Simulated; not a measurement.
A run of the program:

File input.yaml:

```yaml
crystal:
  lattice:
    - [2.28523, -2.75952, 0.0]
    - [2.28523, 2.75952, 0.0]
    - [0.0, 0.0, 3.61376]
  atoms:
    - { symbol: Sn, position: [0.0, 0.0, 0.0] }
    - { symbol: S, position: [0.5, 0.5, 0.5] }
hamiltonian:
  xc: pbesol
  pseudopotentials: { kind: paw }
kpoints:
  mp_grid: { grid: [6, 6, 5] }
scf:
  occupations: { method: fermi_dirac, width: 0.05 }
phonons:
  method: dfpt
```

Potentials or basis: built-in PAW.

The run is started by

```bash
$ dft run input.yaml --threads 2 --pin off --max-ram 5632MiB --backend cpu --events-out ev --progress --plain --runs-dir out
```

Hardware: 2 threads of Intel(R) Xeon(R) Processor @ 2.70GHz (shared host).

Problem. How long does it take, and how much memory?

Solution. It took 11 s on 2 threads of Intel(R) Xeon(R) Processor @ 2.70GHz, with other jobs on the host, peak memory 0.43 GiB. Counts: scf iterations 9, plane waves 895, k points 39, bands 14.
